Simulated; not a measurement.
The cell is ZrSe2 (1T monolayer); cell and atoms were relaxed with r2SCAN. In-plane lattice: a = 3.811 Å, b = 3.811 Å, γ = 120.0°; thickness between the outer nuclei 3.12 Å. Around Zr lie 6 Se at 2.70 Å; around Se lie 3 Zr at 2.70 Å.

```xyz
3
Lattice="3.8113 0.0000 0.0000 -1.9056 3.3007 0.0000 0.0000 0.0000 30.8140" Properties=species:S:1:pos:R:3 pbc="T T F"
Zr    0.0000    0.0000    9.0000
Se    0.0000    2.2005   10.5600
Se    1.9056    1.1002    7.4400
```
Periodic in the plane only; c spans the vacuum.

The questions ask for values computed with an electronic-structure code on this geometry. The calculation is non-magnetic, and the structure need not be a phase that has been made.

Given (12×12×1 mesh): PBE gives an indirect gap of 0.58 eV, from Γ to M; the least direct gap is 1.14 eV at Γ.

Question: Estimate the gap with LDA on 12×12×1.

Answer: The LDA gap is indirect, 0.51 eV (Γ to M), below the direct gap of 1.07 eV at Γ. The gap differs by -0.07 eV from PBE's.

Question: Estimate the gap with r2SCAN on 12×12×1.

Answer: The r2SCAN gap is indirect, 0.90 eV (Γ to M), below the direct gap of 1.46 eV at Γ. The gap differs by +0.32 eV from PBE's.

Question: Estimate the gap with HSE06 on 6×6×1.

Answer: The HSE06 gap is indirect, 1.26 eV (Γ to M), below the direct gap of 1.90 eV at Γ. The gap differs by +0.68 eV from PBE's.

Question: How does the gap change from PBE to HSE06+SOC (6×6×1)?

Answer: With HSE06+SOC the valence top lies at Γ and the conduction bottom at M, 1.08 eV higher; the smallest vertical gap, at Γ, is 1.72 eV. Spin-orbit coupling itself accounts for -0.17 eV. The gap differs by +0.50 eV from PBE's.

Question: What do these levels agree on?

Answer: r2SCAN covers 47 % of the step from PBE to HSE06. For gaps to 0.1 eV, spin-orbit coupling (up to 0.19 eV here) has to be included. Among these functionals the gap stays indirect.

Only the levels marked +SOC include spin-orbit coupling.

The meshes of the hybrids are coarse, so their gaps aren't converged to the digits shown.

Set aside, since their points miss a band edge that the other levels read or their mesh is too coarse: LC-ωPBE.

Time and hardware: 10 timed runs behind this (inputs of 3 atoms) took 4.7 s to 1.7 min of wall time each (median 30 s), on 2 threads of AMD EPYC 7R13 (Zen 3), plus one NVIDIA H100 GPU for 7 of the runs. For example: LDA single point, 4.7 s on 2 threads; PBE band structure, 5.9 s on 2 threads; r2SCAN single point, 12 s on 2 threads; r2SCAN relaxation, 13 s on one NVIDIA H100 GPU, with 2 threads; PBE relaxation, 42 s on one NVIDIA H100 GPU, with 2 threads; HSE06 single point, 57 s on one NVIDIA H100 GPU, with 2 threads. The times give a sense of scale, and aren't a controlled comparison. The hosts were shared, so the times are rough. The program was a development build.
